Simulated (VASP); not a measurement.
Runs of VASP 6.6.1 on RaAlGeH. The structure is trigonal, space group P3m1 (No. 156). The conventional cell has a = 4.377 Å, b = 4.377 Å, c = 5.317 Å, α = 90.00°, β = 90.00°, γ = 120.00°. Ra (site symmetry 3m) has 3 H at 2.63 Å as nearest neighbours. Al (site symmetry 3m) has 1 H at 1.73 Å as nearest neighbours. Around Ge (site symmetry 3m) lie 3 Al at 2.56 Å. Around H (site symmetry 3m) lie 1 Al at 1.73 Å. The cell was built by a generator and needn't be a form met in nature.

| task | cell | cutoff (eV) | gap on the mesh (eV) | pressure (GPa) | largest force (eV/Å) |
| --- | --- | --- | --- | --- | --- |
| relaxation of shape and atoms at fixed volume | relaxed at fixed volume | 600 | 0.84 | 0.0 | - |
| single point | P3m1, 23.73 Å³/atom | 520 | 0.75 | -3.0 | 0.02 |
| single point | P3m1, 25.91 Å³/atom | 520 | 0.49 | (a) | 0.40 |
| single point | P3m1, 22.05 Å³/atom | 520 | 0.84 | 0.0 | (b) |

Alike in all rows: level PBEsol; potentials or basis VASP PAW PBE potentials, release 64 (Ra_sv, Al, Ge_d, H); no spin polarisation; k mesh 6 × 6 × 4; smearing gaussian 0.05 eV.

Question: Fill in the values left out.

Answer: (a) -6.0; (b) 0.01.

Caveats: the PAW data sets were made with another functional, which shifts forces and pressure a little; spin-orbit coupling is left out, which moves the levels of the heavy elements.

A k mesh can miss the band edges, and the runs leave out spin-orbit coupling on Ge, Ra.

Wall time of the runs with 4 atoms in the input: PBEsol cell relaxation, 34 s; PBEsol single point (3 runs), 30 to 38 s each. They ran on one MPI rank of Intel Xeon 6975P-C (Granite Rapids). Launch command: `mpirun -np 1 vasp_std > vasp.out`. Each time covers all that its run computed. The hosts were shared with other jobs, which can slow a run.
